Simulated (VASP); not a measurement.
CdHgBr3:

```
CELL_PARAMETERS angstrom
4.99505 0.00000 0.00000
0.00000 4.99505 0.00000
0.00000 0.00000 4.99505
ATOMIC_POSITIONS crystal
Cd 0.50000 0.50000 0.50000
Hg 0.00000 0.00000 0.00000
Br 0.50000 0.00000 0.00000
Br 0.00000 0.00000 0.50000
Br 0.00000 0.50000 0.00000
```

The cell was built by a generator and needn't be a form met in nature.

The cell isn't the ideal one: species swapped into the PrAlO3 type (Pm-3m, No. 221).

* Program: VASP 6.6.1
* Task: relaxation of cell and atoms
* Functional: PBE
* Potentials or basis: VASP PAW PBE potentials, release 64 (Cd, Hg, Br)
* Cutoff: 600 eV
* k mesh: 4 × 4 × 4
* Occupations: gaussian, width 0.1 eV
* Spin: no spin polarisation

At the start: pressure 16.9 GPa; volume 24.93 Å³/atom.

Q: Where does the relaxation end?

A: Over 4 steps the energy falls by 353.4 meV/atom and the volume is 34.20 Å³/atom (+37.2 %); space group Pm-3m (No. 221, to 0.05 Å).

Step by step:
```csv
step,energy change (eV),largest force (eV/Å),pressure (GPa),volume (Å³)
1,0.0000,0.0000,16.93,124.63
2,-1.7434,0.0000,-0.96,178.44
3,-1.7656,0.0000,0.27,169.08
4,-1.7670,0.0000,-0.02,171.00
```

Final structure:
```
Cd Hg Br
1.0
     5.55045    0.00000    0.00000
     0.00000    5.55045    0.00000
     0.00000    0.00000    5.55045
Cd Hg Br
1 1 3
Direct
  0.50000 0.50000 0.50000
  0.00000 0.00000 0.00000
  0.50000 0.00000 0.00000
  0.00000 0.00000 0.50000
  0.00000 0.50000 0.00000
```

Caveat: the volume moved by over 15 % at a fixed basis, so the end points are rough; an odd number of electrons without spin polarisation forces a metal; a magnetic or distorted state may lie lower.

The PBE cell relaxation behind this (5 atoms in its input) took 3.2 min (wall time) on one MPI rank of Intel Xeon Platinum 8488C (Sapphire Rapids). Launch command: `mpirun -np 1 vasp_std > vasp.out`. The host was shared with other jobs, which can slow a run.
